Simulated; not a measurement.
# LaSi2Ru2: single point, r2SCANh (computed with an electronic-structure code, plane waves, PAW)

Launched as:

```bash
dft run input.yaml --threads 8 --pin off --max-ram 12288MiB --backend cpu --events-out ev --progress --plain --runs-dir out
```

input.yaml:

```yaml
crystal:
  lattice:
    - [-2.1133971156, 2.1133971156, 4.9583870969]
    - [2.1133971156, -2.1133971156, 4.9583870969]
    - [2.1133971156, 2.1133971156, -4.9583870969]
  atoms:
    - { symbol: La, position: [0.0, 0.0, 0.0] }
    - { symbol: Ru, position: [0.75, 0.25, 0.5] }
    - { symbol: Ru, position: [0.25, 0.75, 0.5] }
    - { symbol: Si, position: [0.3621177842, 0.3621177842, 0.0] }
    - { symbol: Si, position: [0.6378822158, 0.6378822158, 0.0] }
basis:
  ecutwfc: 500
  ecutrho_ratio: 4
kpoints:
  mp_grid: { grid: [6, 6, 6] }
hamiltonian:
  xc: r2scanh
scf:
  occupations: { method: gaussian, width: 0.05 }
  n_extra_bands: 13
output:
  forces: true
  stress: true
  eigenvalues: true
  populations: true
  hubbard: { sites: [{ species: La, l: f }] }
  dos: { projected: true, de: 0.02 }
  write_density: true
  write_potential: true
  elf: true
  volumetric_format: npy
```

Q: What does this run give?

A: gap on the mesh zero (metallic on this mesh); pressure -1.5 GPa.

Output (shortened):

```
La: projections on atomic orbitals take those of the free atom [Kr 4d10] 4f0 5s2 5p6 5d1 6s2, of charge +0.00 (hamiltonian.pseudopotentials.projection_atoms); the dataset's partial waves leave at most 1.9e-5 of an orbital's norm unspanned inside its sphere
scf.n_extra_bands = 13 over 26 filled bands (N_el = 51.0): the run solves 39 bands
Engine: dft, aarch64-unknown-linux-gnu
Crystal: 5 atoms, lattice volume = 88.585 Å³
Basis set: ecut = 500 eV, 2259 PW (Γ), exchange–correlation on 180×180×180 points (64 copies of the dense FFT grid, shifted against one another)
Bands: 39, of which v1, the nominal top of the filled ones, is band 26 counted from 1 (25 counted from 0)
Symmetry: 16 space group operations
[…]
Free energy (F): -19327.631688 eV
Frozen-core exchange: fock
Harris-Foulkes:  -19327.631688 eV  (|F-HF|=1.09e-11)
Internal energy: -19327.629695 eV  (E = F + TS)
E sigma→0 (E₀):  -19327.630691 eV
Entropy (-TS):   -0.001993 eV (-0.399 meV/atom)
Fermi energy:    14.750617 eV
--- Forces (eV/Å), atoms counted from 1 ---
  atom   1  La     0.00000000    -0.00000000     0.00000000
  atom   2  Ru    -0.00000000     0.00000000    -0.00000000
  atom   3  Ru     0.00000000     0.00000000     0.00000000
  atom   4  Si     0.00000000    -0.00000000    -0.64760795
  atom   5  Si    -0.00000000     0.00000000     0.64760795
--- Stress (GPa, compression-positive) ---
       -1.561120       0.000000       0.000000
        0.000000      -1.561120       0.000000
        0.000000      -0.000000      -1.357495
  P = ⅓ Tr σ = -1.4932 GPa (-14.932 kbar)
--- Löwdin populations: 5 sites ---
  site symbol       q [e]
     0     La     10.6307
     1     Ru     16.0044
     2     Ru     16.0044
     3     Si      4.0232
     4     Si      4.0232
  spilling = 0.006158 (of n_electrons = 51.000000)
--- Occupation matrices: 1 shell (Löwdin-built; ε = 2.00e-2, provisional) ---
  La0 f_4F: site group D4h (4/mmm)
  La0 f_4F -      Tr n = 0.0885  λ = 0.009 0.009 0.014 0.014 0.014 0.015 0.015  [7× z3 0.14 Eu(0.57)]
  Tr n, λ and their labels are of the run-group-symmetrised matrices; stabiliser: 32 of 32 elements of G0×{1,Θ} (closed), max defect 7.7e-17 at τ = 4.2e-3
```

Time: 59 s on 8 threads of Arm Neoverse V1, on a shared host, peak memory 5.7 GiB.

Caveats: exact exchange suits metals badly: it thins the states at the Fermi level; filled bands differ between k-points; spin–orbit coupling is left out; stress loosely converged; the cell was built on a prototype listed for this compound, which may not be its ambient form; the mesh of this hybrid run is coarse for a metal.
